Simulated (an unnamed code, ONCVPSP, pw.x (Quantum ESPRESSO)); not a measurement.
# What a changed setting does to a pw.x run (diamond Tc)

Potential: optimised norm-conserving Vanderbilt (ONCV), ONCVPSP 4.0.1, PBE; core [Ar] 3d10, reference 4s2 4p6 4d5.5 5s1.5; waves: 4s+5s: rc 1.75 bohr, ncon 4, nbas 9, qcut 6.4 1/bohr, 2 projectors; 4p: rc 1.65 bohr, ncon 4, nbas 7, qcut 7.1 1/bohr, 1 projector; 4d: rc 1.55 bohr, ncon 4, nbas 7, qcut 6.9 1/bohr, 2 projectors, debl 2.1 Ha; local part: polynomial inside 1.25 bohr (lpopt 5, dvloc0 -2 Ha); core correction: none.

The reference run (k-mesh 8³, cutoffs 80/320 Ry, Fermi–Dirac 0.01 Ry, mixing_beta 0.4, conv_thr 1e-9, no spin) gives -1.29 GPa at 21.271 Å³/atom, where all-electron LAPW gives -0.01 GPa. This run, with its own iteration cap, changes tot_charge to -2, a wrong or extreme entry chosen on purpose.

```
&control
  calculation='scf', prefix='x', pseudo_dir='./', outdir='./tmp', tstress=.true., disk_io='none'
/
&system
  ibrav=0, nat=2, ntyp=1, ecutwfc=80, ecutrho=320, nbnd=24,
  occupations='smearing', smearing='fd', degauss=0.01, tot_charge=-2
/
&electrons
  conv_thr=1e-09, mixing_beta=0.4, electron_maxstep=70
/
ATOMIC_SPECIES
Tc 1.0 Tc.UPF
CELL_PARAMETERS angstrom
  0.00000000 2.77074124 2.77074124
  2.77074124 0.00000000 2.77074124
  2.77074124 2.77074124 0.00000000
ATOMIC_POSITIONS crystal
Tc 0.0000 0.0000 0.0000
Tc 0.2500 0.2500 0.2500
K_POINTS automatic
8 8 8 0 0 0
```

```bash
pw.x < Tc.scf.in > Tc.scf.out
```

How does the run end?

It converges in 9 iterations; the free energy moves by +14.17 eV/atom and the pressure by +142.14 GPa. The cell is charged against a uniform background, so energy and pressure depend on the zero of the potential and are not those of the crystal.

```
Message from routine setup:
     using ibrav=0 with symmetry is DISCOURAGED, use correct ibrav instead
     lattice parameter (alat)  =       7.4047  a.u.
     unit-cell volume          =     287.0876 (a.u.)^3
     number of electrons       =        32.00
     number of Kohn-Sham states=           24
     kinetic-energy cutoff     =      80.0000  Ry
     charge density cutoff     =     320.0000  Ry
     scf convergence threshold =      1.0E-09
     Exchange-correlation= PBE
     number of k points=    29  Fermi-Dirac smearing, width (Ry)=  0.0100
     iteration #  1     ecut=    80.00 Ry     beta= 0.40
     total energy              =    -322.61861901 Ry
     estimated scf accuracy    <       1.96095477 Ry
     iteration #  2     ecut=    80.00 Ry     beta= 0.40
     total energy              =    -323.03920097 Ry
     estimated scf accuracy    <       0.03262174 Ry
     iteration #  3     ecut=    80.00 Ry     beta= 0.40
     total energy              =    -323.04067116 Ry
     estimated scf accuracy    <       0.00744806 Ry
     [... 3 iterations left out ...]
     iteration #  7     ecut=    80.00 Ry     beta= 0.40
     total energy              =    -323.04149702 Ry
     estimated scf accuracy    <       0.00000020 Ry
     iteration #  8     ecut=    80.00 Ry     beta= 0.40
     total energy              =    -323.04149706 Ry
     estimated scf accuracy    <       0.00000002 Ry
     iteration #  9     ecut=    80.00 Ry     beta= 0.40
     the Fermi energy is    14.7802 ev
!    total energy              =    -323.04149706 Ry
     estimated scf accuracy    <          5.2E-10 Ry
     smearing contrib. (-TS)   =      -0.00879759 Ry
     The total energy is F=E-TS. E is the sum of the following terms:
     one-electron contribution =    -134.60488160 Ry
     hartree contribution      =      80.58333730 Ry
     xc contribution           =     -37.52854222 Ry
     ewald contribution        =    -231.48261295 Ry
     convergence has been achieved in   9 iterations
          total   stress  (Ry/bohr**3)                   (kbar)     P=     1408.51
     Message from routine punch:
     Nothing written, as per user request (disk_io='none')
```

The run took about 33 s on one core of a shared server CPU.

Quantum ESPRESSO was version 7.5.
